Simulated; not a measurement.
The elements of this relaxed trial crystal are hidden behind letters.

```
lattice vectors (Å)
   4.4862    0.0000    0.0000
   0.0000    4.4862    0.0000
   0.0000    0.0000    9.2164
fractional positions
X 0.5000 0.0000 0.6772
X 0.5000 0.5000 0.0000
X 0.0000 0.0000 0.0000
X 0.0000 0.5000 0.3228
Z 0.0000 0.5000 0.6588
Z 0.5000 0.0000 0.3412
```

Computed with an electronic-structure code, DFT PBE, scalar-relativistic, plane waves, PAW. Plane waves to 420 eV, an 8×8×4 mesh through Γ for the 6-atom cell and 0.10 eV Gaussian smearing; no spin polarisation.

* Space group: P4/nmm (No. 129)
* Conventional cell: a = 4.486 Å, c = 9.216 Å
* Volume per atom: 30.92 Å³
* Density: 6.54 g/cm³
* Formation energy: −0.04 eV/atom
* Gap on the 8×8×4 mesh of the 6-atom cell: 0 eV (a metal)

Energies are uncorrected and count from the elements' standard states at the same level.

Task: X is a p-block element of period 5 and Z is a p-block element of period 5. Which elements are they?

Result: X = Sn, Z = Te, so the formula is Sn2Te. Density times volume gives a mean mass of 6.54 × 30.92/1.6605 = 121.8 u per atom, and this set has 121.7 u. Among the elements that the hints allow, noble gases aside, only these give it. Sn on a site of symmetry 4mm has 5 Te at 3.10–3.18 Å and 4 Sn at 3.73 Å; Sn on a site of symmetry -4m2 is surrounded by 4 Sn at 3.17 Å and 4 Sn at 3.73 Å; around Te lie 5 Sn at 3.10–3.18 Å.

These runs have no spin–orbit coupling, which can matter for Te. Symmetry constrained the relaxation, so the result can be a saddle point. Another cell of the same search, in Cm, lies 101 meV/atom lower, so this cell isn't the stable form at this level.

Run times: 3 of the runs behind this (PBE cell relaxation; inputs of 6 to 9 atoms) took 24 s to 3.7 min of wall time each, on one thread of Intel Xeon 6975P-C (Granite Rapids). Launch command: `dft run input.yaml --threads 1 --pin off --max-ram 2560MiB --backend cpu --events-out ev --progress --plain --runs-dir out`. The hosts were shared, so the times are rough. The program was a development build.
